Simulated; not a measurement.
The system is PdAu.

```
Pd Au
1.0
     0.00000    2.43460    2.43460
     2.43460    0.00000    2.43460
     2.43460    2.43460    0.00000
Pd Au
1 1
Direct
  0.00000 0.00000 0.00000
  0.50000 0.50000 0.50000
```

The cell was built by a generator and needn't be a form met in nature.

- Program: an electronic-structure code
- Task: relaxation of cell and atoms
- Functional: HSEsol
- Potentials or basis: built-in PAW
- Cutoff: 420 eV (not typed: the program's choice for these potentials)
- k mesh: 5 × 5 × 5
- Occupations: fermi-dirac, width 0.05 eV
- Spin: no spin polarisation

At the start: volume 14.43 Å³/atom.

Q: How do energy, volume and symmetry change on relaxing?

A: It ends after 8 steps and the volume is 18.20 Å³/atom (+26.1 %); space group Fm-3m (No. 225, to 0.05 Å).

The path:
| step | energy change (eV) | largest force (eV/Å) | volume (Å³) |
| --- | --- | --- | --- |
| 1 | 0.0000 | 0.0000 | 28.86 |
| 2 | -0.9836 | 0.0000 | 33.29 |
| 3 | -1.1054 | 0.0000 | 35.23 |
| 4 | -1.1213 | 0.0000 | 36.18 |
| 5 | -1.1215 | 0.0000 | 36.36 |
| 6 | -1.1295 | 0.0000 | 36.36 |
| 7 | -1.1295 | 0.0000 | 36.41 |
| 8 | -1.1298 | 0.0000 | 36.41 |

Final structure:
```
CELL_PARAMETERS angstrom
0.00000 2.63060 2.63060
2.63060 0.00000 2.63060
2.63060 2.63060 0.00000
ATOMIC_POSITIONS crystal
Pd 0.00000 0.00000 0.00000
Au 0.50000 0.50000 0.50000
```

Caveat: the k mesh is coarse (spacing up to 0.45 Å⁻¹), so the values aren't converged, least of all with exact exchange; the volume moved by over 15 %; the plane-wave basis is chosen anew once the cell has moved, so the energies of steps on either side of that aren't comparable; the PAW data sets come from PBE, with cores solved anew for the run's functional, which leaves a small shift of forces and pressure.

Run time: the HSEsol cell relaxation behind this (2 atoms in its input) took 79 s on one NVIDIA H100 GPU, with 2 threads of AMD EPYC 7R13 (Zen 3). The host was shared with other jobs. The program was a development build.
